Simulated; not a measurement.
Cu Kα1 powder pattern (kinematic, no thermal factors).
| 2θ (°) | relative intensity |
| --- | --- |
| 26.39 | 100 |
| 27.52 | 2 |
| 34.27 | 1 |
| 35.13 | 2 |
| 43.73 | 25 |
| 43.80 | 49 |
| 51.81 | 29 |
| 51.91 | 15 |
| 63.57 | 8 |
| 63.76 | 4 |
| 70.07 | 6 |
| 70.16 | 11 |
| 80.39 | 15 |
| 80.52 | 7 |
| 86.36 | 6 |
| 86.45 | 3 |
| 86.62 | 3 |

The pattern is computed from a structure relaxed with DFT PBE, scalar-relativistic, plane waves, PAW. No spin polarisation. Its elements are Cd, Se, Zn.

Task: Give the structure.

Result: Zn3CdSe4.
Space group I-42m (No. 121). a = 5.850 Å, b = 5.850 Å, c = 11.668 Å, α = 90.00°, β = 90.00°, γ = 90.00°
| atom | site | symmetry | x | y | z |
| --- | --- | --- | --- | --- | --- |
| Zn | 4d | -4.. | 0.5000 | 0.0000 | 0.2500 |
| Zn | 2b | -42m | 0.5000 | 0.5000 | 0.0000 |
| Cd | 2a | -42m | 0.0000 | 0.0000 | 0.0000 |
| Se | 8i | ..m | 0.7632 | 0.7632 | 0.3694 |

A pattern alone doesn't exclude other cells with like lines; this is the one computed.

The structure comes from a generated guess; another structure or a mixture of phases may lie lower.

Wall-clock times with 8 atoms in the input, where recorded: PBE cell relaxation, 4.9 min; PBE single point, 11 min. They ran on one thread of Arm Neoverse V2. This isn't a like-for-like benchmark. The hosts were shared, and the program was a development build.
